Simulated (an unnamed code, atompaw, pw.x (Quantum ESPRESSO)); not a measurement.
## From atom to crystal: PAW (atompaw) potential for Er

* Element: Er (Z = 68)
* Generator: atompaw 4.2.0.5
* Type: PAW
* Functional: LDA (PW92)
* Relativity: scalar-relativistic
* Frozen core: [Kr] 4d10
* Valence charge: 22
* Reference configuration: 4f12 5s2 5p6 5d0 6s2 6p0
* Partial waves: 5s (bound); 6s (bound); 5p (bound); 6p (bound, empty); 5d (bound, empty); 5d channel at 0.55 Ry; 4f (bound); 4f channel at 1.5 Ry
* Local potential: bessel scheme, radius 2.30 bohr
* Core correction: smooth core density matched at 2.40 bohr
* Augmentation charge: sinc compensation charge, radius 2.35 bohr; PAW radius 3.00 bohr; waves and projectors: bloechl

Atomic tests: cutoffs needed: 30 Ry and 35 Ry (the cutoffs (Ry, on a coarse ladder) from which the occupation-weighted sum of valence levels, in a spherical-Bessel basis at the reference potential, stays within 10 and 1 mRy of its value at 400 Ry); ghost test: no extra level below or beside the all-electron valence levels (s, p, d, f tested) (spherical-Bessel basis up to 400 Ry, 20 bohr box); lowest eigenvalue of the overlap operator: 0.05 (d channel).

Crystal test: sc Er in pw.x 7.5, no spin, 11³ k-points, Fermi–Dirac smearing 0.01 Ry, cutoffs 45/450 Ry. The reference is all-electron LAPW (unnamed code) with the same functional, mesh and smearing; V0 and B0 come from Birch–Murnaghan fits to the pressures at five volumes. Errors are pseudo minus all-electron; Δ is the rms difference of the E(V) curves that follow from these fits, minima aligned, over ±6 % about the mean V0. Mesh and smearing are coarse, so the numbers serve the comparison and aren't converged zero-temperature values; the lattice is a test structure that the element need not adopt. Spin polarisation and strong correlation are left out, which matters for this element.

All-electron: a0 = 3.067 Å (V0 = 28.85 Å³/atom), B0 = 18.2 GPa.

**Question.** How far does the potential miss the all-electron equation of state?

**Answer.** mean pressure error (GPa): +0.81; a0 (Å): 3.109; a0 error (%): +1.38; B0 error (%): -5.3; Δ (meV/atom): 4.8. This is a poor potential for the solid.

```json
{"V (Å³/atom)": "27.364", "P all-electron (GPa)": "1.06", "P pseudo (GPa)": "2.02"}
{"V (Å³/atom)": "28.084", "P all-electron (GPa)": "0.51", "P pseudo (GPa)": "1.39"}
{"V (Å³/atom)": "28.804", "P all-electron (GPa)": "0.03", "P pseudo (GPa)": "0.81"}
{"V (Å³/atom)": "29.524", "P all-electron (GPa)": "-0.40", "P pseudo (GPa)": "0.33"}
{"V (Å³/atom)": "30.244", "P all-electron (GPa)": "-0.79", "P pseudo (GPa)": "-0.10"}
```

**Question.** At the middle volume, how do free energy and pressure move when the wave cutoff is lowered (ecutrho held at 450 Ry)?

**Answer.**

```csv
cutoff (Ry),shift of F (meV/atom),shift of P (GPa)
20,+905.7,-12.34
27,+199.2,-3.18
36,+22.8,-0.53
```

The 8 pw.x runs together took about 6.4 min on one core of a shared server CPU.
